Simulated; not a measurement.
Input

```yaml
crystal:
  lattice:
    - [0.0, 1.7357909665, 1.7357909665]
    - [1.7357909665, 0.0, 1.7357909665]
    - [1.7357909665, 1.7357909665, 0.0]
  atoms:
    - { symbol: Mn, position: [0.0, 0.0, 0.0] }
hamiltonian:
  xc: r2scan
  pseudopotentials:
    kind: paw_fr
    paw:
      Mn: "pseudopotentials/Mn.paw"
basis:
  ecutwfc: 500
  fft_grid_basis: typed
kpoints:
  mp_grid: { grid: [15, 15, 15], shift: [0, 0, 0] }
magnetization:
  noncollinear: true
  spin_orbit: true
scf:
  occupations: { method: fermi_dirac, width: 0.1 }
output:
  write_density: true
  write_potential: true
  elf: true
  volumetric_format: npy
```

Terminal output

```
Engine: dft, x86_64-unknown-linux-gnu
Pseudopotentials: kind: paw_fr
Pseudopotential: Mn, paw_fr, valence charge 15, recommended cutoff 500 eV (meta_gga) 
Functional definition: r2SCAN
  parameter k0 = 0.174
  parameter k1 = 0.065
  parameter a1 = 4.9479
  exchange = r2scan_x(k0 = k0, k1 = k1, a1 = a1)
  correlation = r2scan_c
non-collinear run that drives no moment, with spin-orbit: no starting moment large enough to seed its density (crystal.atoms[].spin), no starting occupations that ask for one, no magnetisation constraint and no magnetic field, so the semilocal B_xc is pinned to zero
Crystal: 1 atoms, lattice volume = 10.460 Å³
Basis set: ecut = 500 eV, 283 PW (Γ), exchange–correlation on 72×72×72 points (64 copies of the dense FFT grid, shifted against one another)
Bands: 24, of which v1, the nominal top of the filled ones, is band 15 counted from 1 (14 counted from 0)
Symmetry: 48 space group operations + 48 with time reversal
Magnetic group: BNS 225.117 (UNI 1619), of the structure as read, at distance tolerance 2.2e-5 Å
k-points: 120 of 3375
Projection manifold: j_resolved (fully-relativistic pseudo-atomic orbitals)
Non-local potential: Mn, projectors of the file, l = 0: 3, l = 1: 4, l = 2: 6, l = 3: 2
PAW form: soft (Blöchl's): semilocal exchange-correlation on the pseudo side does not see the compensation charge
PAW frozen core: Mn, regenerated for the run's functional (the file was generated under x = pbe(κ = 0.804, μ = 0.2195149727645171), c = pbe(β = 0.06672455060314922))
PAW one-centre angular grid: Mn, 590 points (default); XC on 224 Gauss nodes
Initial density: superposition of atomic densities (chi_scale 0.1, normalization cell)
Initial wavefunctions: pseudopotential atomic-orbital guess
Functional: x = r2scan, c = r2scan; τ floored in thin density (d = 2e-4 eV/Å³)
SCF iter   1: F=—  HF=-3902.654382 eV  |F-HF|=—  |Δ(HF+E_count)|=         —  Δρ=1.41e-1  dr2=1.41e0  dr2_τ=1.08e-2  dr2_m=0.00e0 (ungated)  ethr=3.10e-3  |M|=0.00e0 ∫|m|=0.00e0 μB  |m|>n=0.0e0 m-floor=0.0e0 τ_xc=0.0e0  β_m=0.30  ⟨swp⟩=6.5  Hψ=7545  notcnv=0  defer=16
SCF iter   2: F=—  HF=-3902.340746 eV  |F-HF|=—  |Δ(HF+E_count)|=   3.14e-1  Δρ=2.46e-2  dr2=1.67e-2  dr2_τ=4.39e-3  dr2_m=0.00e0 (ungated)  ethr=3.10e-3  |M|=0.00e0 ∫|m|=0.00e0 μB  |m|>n=0.0e0 m-floor=0.0e0 τ_xc=0.0e0  β_m=0.30  ⟨swp⟩=3.1  Hψ=3286  notcnv=0  defer=130
SCF iter   3: F=—  HF=-3902.351751 eV  |F-HF|=—  |Δ(HF+E_count)|=   1.10e-2  Δρ=1.83e-2  dr2=9.35e-3  dr2_τ=9.80e-5  dr2_m=0.00e0 (ungated)  ethr=1.12e-4  |M|=0.00e0 ∫|m|=0.00e0 μB  |m|>n=0.0e0 m-floor=0.0e0 τ_xc=0.0e0  β_m=0.65  ⟨swp⟩=2.0  Hψ=1859  notcnv=0  defer=130
SCF iter   4: F=—  HF=-3902.357870 eV  |F-HF|=—  |Δ(HF+E_count)|=   6.12e-3  Δρ=7.76e-3  dr2=3.87e-3  dr2_τ=8.21e-6  dr2_m=0.00e0 (ungated)  ethr=6.24e-5  |M|=0.00e0 ∫|m|=0.00e0 μB  |m|>n=0.0e0 m-floor=0.0e0 τ_xc=0.0e0  β_m=0.83  ⟨swp⟩=2.0  Hψ=2745  notcnv=0  defer=130
SCF iter   5: F=—  HF=-3902.357356 eV  |F-HF|=—  |Δ(HF+E_count)|=   5.14e-4  Δρ=3.35e-3  dr2=7.76e-4  dr2_τ=2.33e-6  dr2_m=0.00e0 (ungated)  ethr=2.58e-5  |M|=0.00e0 ∫|m|=0.00e0 μB  |m|>n=0.0e0 m-floor=0.0e0 τ_xc=0.0e0  β_m=0.70  ⟨swp⟩=2.6  Hψ=2542  notcnv=0  defer=130
SCF iter   6: F=—  HF=-3902.357221 eV  |F-HF|=—  |Δ(HF+E_count)|=   1.35e-4  Δρ=1.12e-3  dr2=8.44e-5  dr2_τ=6.16e-7  dr2_m=0.00e0 (ungated)  ethr=5.17e-6  |M|=0.00e0 ∫|m|=0.00e0 μB  |m|>n=0.0e0 m-floor=0.0e0 τ_xc=0.0e0  β_m=0.85  ⟨swp⟩=1.6  Hψ=1601  notcnv=0  defer=130
SCF iter   7: F=—  HF=-3902.357205 eV  |F-HF|=—  |Δ(HF+E_count)|=   1.59e-5  Δρ=1.43e-4  dr2=1.43e-6  dr2_τ=1.48e-8  dr2_m=0.00e0 (ungated)  ethr=5.62e-7  |M|=0.00e0 ∫|m|=0.00e0 μB  |m|>n=0.0e0 m-floor=0.0e0 τ_xc=0.0e0  β_m=0.84  ⟨swp⟩=2.2  Hψ=1669  notcnv=0  defer=130
SCF iter   8: F=-3902.357205 eV  HF=-3902.357205 eV  |F-HF|=2.37e-9  |Δ(HF+E_count)|=   2.06e-7  Δρ=8.10e-6  dr2=5.00e-9  dr2_τ=1.43e-10  dr2_m=0.00e0 (ungated)  ethr=6.67e-10  |M|=0.00e0 ∫|m|=0.00e0 μB  |m|>n=0.0e0 m-floor=0.0e0 τ_xc=0.0e0  ⟨swp⟩=4.5  Hψ=5133  notcnv=0
SCF 1 converged in 8 iterations: F = -3902.357205 eV  dr2 = 5.00e-9
SCF converged after 8 iterations
Magnetization: |M| = 0.0000 μB,  M = (+0.0000, +0.0000, +0.0000) μB
Absolute magnetization: 0.0000 μB (∫|m|)
  site 0: m = (+0.0000, +0.0000, +0.0000) μB, |m| = 0.0000 μB  (R = 1.01 Å)
Free energy (F): -3902.357205 eV
Harris-Foulkes:  -3902.357205 eV  (|F-HF|=2.37e-9)
Internal energy: -3902.315000 eV  (E = F + TS)
E sigma→0 (E₀):  -3902.336103 eV
Entropy (-TS):   -0.042205 eV (-42.205 meV/atom)
Fermi energy:    20.904835 eV
--- Per-component energies (eV) ---
  E_band       = -167.936958
  E_kinetic    = 309.267861
  E_local      = -1531.447863  (includes V_loc(G=0)·N_el)
  E_nonlocal   = 236.802692
  E_hartree    = 639.231586
  E_xc         = -112.219446
  E_vxc        = -165.543292  (∫ρ·V_xc dr)
  E_paw        = -1304.211752  (= ΣΔE_a)
  E_vpaw       = -306.907727  (= ΣTr[D̂ρ^β])
  E_aug_tail   = -0.000004  (compensation charges beyond the density's cutoff)
  E_vtau       = 11.424614  (kinetic-family band-sum trace: ∫τ·v_τ [+ j·A + Jᵃ·Aᵃ] dr)
  E_ewald      = -2139.455108
  E_core_change = -0.282965  (= ΣΔE_core)
  E_smearing   = -0.042205  (= −TS)
  E_closure    = -0.000000  (closes the sum)
  Σ components = -3902.357205   (vs F -3902.357205, Δ=0.00e0)
--- Band table (eV; the first three rows and the last of 120) ---
  k-point 0: bands = ["-61.5593", "-61.5593", "-29.3677", "-29.3677", "-28.0834", "-28.0834", "-28.0834", "-28.0834", "11.8382", "11.8382", "19.5577", "19.5577", "19.5577", "19.5577", "19.6280", "19.6280", "21.5713", "21.5713", "21.5713", "21.5713", "43.1408", "43.1408", "49.4725", "49.4725"]
  k-point 1: bands = ["-61.5516", "-61.5516", "-29.3832", "-29.3832", "-28.1114", "-28.1114", "-28.0884", "-28.0884", "12.0400", "12.0400", "19.4866", "19.4866", "19.6190", "19.6190", "19.6758", "19.6758", "21.5349", "21.5349", "21.5402", "21.5402", "43.1265", "43.1265", "47.7085", "47.7085"]
  k-point 2: bands = ["-61.5298", "-61.5298", "-29.4291", "-29.4291", "-28.1879", "-28.1879", "-28.1025", "-28.1025", "12.6234", "12.6234", "19.2621", "19.2621", "19.7666", "19.7666", "19.8337", "19.8337", "21.4643", "21.4643", "21.4858", "21.4858", "42.5223", "42.5223", "45.3458", "45.3458"]
  k-point 119: bands = ["-61.3217", "-61.3217", "-29.8324", "-29.8324", "-28.6605", "-28.6605", "-28.4741", "-28.4741", "17.0923", "17.0923", "18.1422", "18.1422", "18.6554", "18.6554", "21.3581", "21.3581", "22.9407", "22.9407", "30.8416", "30.8416", "31.1162", "31.1162", "33.9731", "33.9731"]
```

Launched by

```sh
dft run input.yaml --threads 1 --pin off --max-ram 3584MiB --backend cpu --events-out ev --progress --plain --runs-dir out
```

On 1 thread of Intel(R) Xeon(R) Platinum 8259CL CPU @ 2.50GHz (Skylake/Cascade Lake) (shared host) this took about 24 s of wall time and 24 s of CPU time.
